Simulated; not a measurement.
CaTl2SiGe: single run

The command:

```bash
dft run input.yaml --threads 1 --pin off --max-ram 2560MiB --backend cpu --events-out ev --progress --plain --runs-dir out
```

input.yaml:

```yaml
crystal:
  lattice:
    - [0.028264, 4.611104, 0.054813]
    - [4.796864, 0.028264, -0.096386]
    - [2.536766, 2.249052, -6.06091]
  atoms:
    - { symbol: Si, position: [0.409791, 0.399577, 0.239342] }
    - { symbol: Ge, position: [0.612421, 0.599458, 0.79376] }
    - { symbol: Ca, position: [0.980155, 0.00336, 0.014544] }
    - { symbol: Tl, position: [0.765667, 0.280945, 0.512723] }
    - { symbol: Tl, position: [0.212434, 0.722961, 0.532464] }
kpoints:
  mp_grid: { grid: [4, 4, 3], shift: [0.5, 0.0, 0.5] }
magnetization:
  spin_polarized: false
scf:
  occupations: { method: fermi_dirac }
  mixing: { algorithm: msr1, beta: 0.3 }
hamiltonian:
  pseudopotentials: { kind: paw }
  xc: r2scan
basis:
  ecutwfc: 500
output:
  forces: true
  stress: true
  eigenvalues: true
```

Origin of the cell: a cell with a point defect, so it need not be a known compound.

The smearing width isn't typed, so it takes its default of 0.1 eV.

Output (shortened):

```
SCF iter   1: F=—  HF=-29680.167333 eV  Δρ=8.39e-3  dr2=1.16e-1  dr2_τ=2.93e-2
SCF iter   2: F=—  HF=-29680.197829 eV  Δρ=5.74e-3  dr2=6.37e-2  dr2_τ=7.83e-4
SCF iter   3: F=—  HF=-29680.183508 eV  Δρ=1.45e-3  dr2=8.38e-3  dr2_τ=1.14e-4
SCF iter   4: F=—  HF=-29680.182535 eV  Δρ=6.64e-4  dr2=1.25e-3  dr2_τ=3.91e-5
SCF iter   5: F=—  HF=-29680.182490 eV  Δρ=1.87e-4  dr2=7.75e-5  dr2_τ=3.24e-6
SCF iter   6: F=—  HF=-29680.182539 eV  Δρ=6.79e-5  dr2=7.72e-6  dr2_τ=4.14e-7
SCF iter   7: F=—  HF=-29680.182541 eV  Δρ=2.24e-5  dr2=1.18e-6  dr2_τ=2.97e-8
SCF iter   8: F=—  HF=-29680.182541 eV  Δρ=8.74e-6  dr2=2.34e-7  dr2_τ=4.78e-9
SCF iter   9: F=-29680.182542 eV  HF=-29680.182542 eV  Δρ=2.44e-6  dr2=1.84e-8  dr2_τ=3.98e-10
SCF 1 converged in 9 iterations: F = -29680.182542 eV  dr2 = 1.84e-8
SCF converged after 9 iterations
Free energy (F): -29680.182542 eV
Harris-Foulkes:  -29680.182542 eV  (|F-HF|=5.31e-10)
Internal energy: -29680.093223 eV  (E = F + TS)
E sigma→0 (E₀):  -29680.137882 eV
Entropy (-TS):   -0.089319 eV (-17.864 meV/atom)
Fermi energy:    8.825736 eV
--- Per-component energies (eV) ---
  E_band       = -333.993451
  E_kinetic    = 1096.391479
  E_local      = -5612.702974  (includes V_loc(G=0)·N_el)
  E_nonlocal   = 1139.347150
  E_hartree    = 2285.966446
  E_xc         = -692.089538
  E_vxc        = -622.764964  (∫ρ·V_xc dr)
  E_paw        = -23801.018126  (= ΣΔE_a)
  E_vpaw       = -948.285612  (= ΣTr[D̂ρ^β])
  E_aug_tail   = 0.000053  (compensation charges beyond the density's cutoff)
  E_vtau       = 42.087135  (kinetic-family band-sum trace: ∫τ·v_τ [+ j·A + Jᵃ·Aᵃ] dr)
  E_ewald      = -4096.684370
  E_core_change = 0.696658  (= ΣΔE_core)
  E_smearing   = -0.089319  (= −TS)
  Σ components = -29680.182542   (vs F -29680.182542, Δ=0.00e0)
--- Forces (eV/Å), atoms counted from 1 ---
  atom   1  Si    -0.155712    -0.056314     1.038258
  atom   2  Ge     0.351037    -0.516608    -1.764869
  atom   3  Ca    -0.037026     0.006031    -0.126946
  atom   4  Tl    -0.866652    -0.238350     0.117441
  atom   5  Tl     0.708359     0.805236     0.736137
  max |Σ_I F_I| component: 1.96e-5 eV/Å
--- Stress (GPa, compression-positive) ---
        0.775381       0.380910      -1.449528
        0.380910       0.766861       0.824440
       -1.449528       0.824440      -1.307276
  P = ⅓ Tr σ = 0.0783 GPa (0.783 kbar)
```

Caveats: no spin-orbit coupling, though heavy elements are present; the k mesh is coarse if the cell is a metal.

Time: 57 s on 1 thread of Arm Neoverse N1 (shared host), peak memory 0.72 GiB, from the program's own first density.
